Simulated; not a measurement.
Level of theory: DFT PBE, scalar-relativistic, plane waves, PAW. All cells share a 420 eV cutoff and Γ-centred k meshes spaced at most about 0.3 Å⁻¹ (about 0.25 or finer for metals, 2π included). No spin polarisation.

Temperature and zero-point effects are left out.

Two relaxed structures of ZnSn2N3:

A.

```
Zn Sn N
1.0
    -1.77263    5.21395    2.44821
     1.77263   -5.21395    2.44821
     1.77263    5.21395   -2.44821
Zn Sn N
1 2 3
Direct
  0.99118 0.99118 0.00000
  0.66469 0.00165 0.66304
  0.33861 0.00165 0.33696
  0.08286 0.24722 0.83564
  0.41158 0.24722 0.16436
  0.76108 0.26108 0.50000
```

B.

```
Zn Sn N
1.0
     3.32064    0.00000    0.00000
     0.32161    5.46688    0.00000
     1.28194    0.34087    9.69558
Zn Sn N
2 4 6
Direct
  0.42784 0.47403 0.49452
  0.82336 0.03841 0.99181
  0.65430 0.93368 0.30696
  0.36950 0.43412 0.83480
  0.24305 0.50826 0.14985
  0.96250 0.94869 0.62652
  0.50731 0.11784 0.50311
  0.73362 0.75155 0.10570
  0.76286 0.24592 0.17164
  0.45487 0.68055 0.65946
  0.15759 0.68956 0.35495
  0.90321 0.17740 0.80068
```

Question: Which form is favoured at zero pressure, and by what margin per atom?

Answer: A is lower, by 39 meV/atom. A has Zn and Sn ordered on zinc blende sites, space group Imm2 (No. 44), 15.1 Å³/atom and no gap on its mesh; B has space group P1 (No. 1), 14.7 Å³/atom and a gap of 0.23 eV. Counting N atoms around Sn and Zn (those within 1.25 times the shortest such distance or 1.15 times the sum of covalent radii; a slash parts the counts of unlike sites), A has Zn 4, Sn 4 and B has Zn 3, Sn 3/5. Even the lower one lies +0.24 eV/atom against the reference forms of the elements (uncorrected), so neither is stable at this level. Origin: A, invented; B, invented, then shaken at random and relaxed again.

Kohn–Sham gaps at this level usually fall short of measured ones. In Imm2 an odd number of electrons in the primitive cell allows no gap without spin; a larger cell or a magnetic state could open one. Cells relaxed within their symmetry can be saddle points.
